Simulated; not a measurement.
Elements on the sites of an ideal rock salt lattice, at a guessed lattice constant:

```yaml
crystal:
  lattice:
    - [-4.98250, 4.98250, 0.00000]
    - [-4.98250, 0.00000, 4.98250]
    - [0.00000, 4.98250, 4.98250]
  atoms:
    - { symbol: Se, position: [0.75000, 0.75000, 0.75000] }
    - { symbol: Se, position: [0.25000, 0.75000, 0.75000] }
    - { symbol: Se, position: [0.75000, 0.25000, 0.75000] }
    - { symbol: Se, position: [0.75000, 0.75000, 0.25000] }
    - { symbol: Se, position: [0.25000, 0.25000, 0.75000] }
    - { symbol: Se, position: [0.25000, 0.75000, 0.25000] }
    - { symbol: Se, position: [0.75000, 0.25000, 0.25000] }
    - { symbol: Se, position: [0.25000, 0.25000, 0.25000] }
    - { symbol: Sn, position: [0.50000, 0.00000, 0.00000] }
    - { symbol: Sn, position: [0.00000, 0.50000, 0.00000] }
    - { symbol: Sn, position: [0.50000, 0.00000, 0.50000] }
    - { symbol: Sn, position: [0.00000, 0.50000, 0.50000] }
    - { symbol: Pb, position: [0.00000, 0.00000, 0.00000] }
    - { symbol: Pb, position: [0.00000, 0.00000, 0.50000] }
    - { symbol: Pb, position: [0.50000, 0.50000, 0.00000] }
    - { symbol: Pb, position: [0.50000, 0.50000, 0.50000] }
```

Cell and atoms were relaxed without symmetry on coarser meshes and computed once more. All numbers below come from DFT PBE, scalar-relativistic, plane waves, PAW.

Cutoff 420 eV; k points 5×5×5 on the computed 16-atom cell (Γ-centred); Gaussian smearing, width 0.10 eV; no spin polarisation.

The relaxation ran on 2×2×2 (shifted) and then 3×3×3 k points with a smearing of 0.1 eV, from sites shaken by 0.02 Å.

Task: What does the relaxation give?

Result: A volume of 29.47 Å³/atom and a gap on the mesh of 0.21 eV. It lies 0.50 eV/atom below the elements' standard states (static lattices, no corrections for gases). The atoms leave their sites by 0.14 Å (root mean square) and 0.17 Å at most, and the cell stretches by up to 1.7 % at fixed volume.

```
CELL_PARAMETERS angstrom
-6.22828 6.22263 0.11041
-6.22841 0.11028 6.22283
-0.09258 6.24059 6.24066
ATOMIC_POSITIONS crystal
Se 0.74886 0.74881 0.73369
Se 0.24058 0.74077 0.75420
Se 0.74074 0.24081 0.75403
Se 0.74871 0.74892 0.23367
Se 0.24869 0.24884 0.73373
Se 0.24073 0.74085 0.25406
Se 0.74061 0.24070 0.25428
Se 0.24883 0.24878 0.23370
Sn 0.50892 0.00917 0.00583
Sn 0.00906 0.50917 0.00581
Sn 0.50900 0.00908 0.50598
Sn 0.00898 0.50904 0.50598
Pb 0.00466 0.00479 0.00324
Pb 0.00458 0.00475 0.50343
Pb 0.50464 0.50473 0.00331
Pb 0.50460 0.50471 0.50344
```

Spin-orbit coupling is left out, which matters for the bands of heavy elements. The gap is read on a mesh, which can miss the band edges, so it can be too wide.

Cost: 2 runs of about 13 core-minutes in all (earlier runs that led there not counted), on Intel Xeon 6975P-C (Granite Rapids) (shared hosts).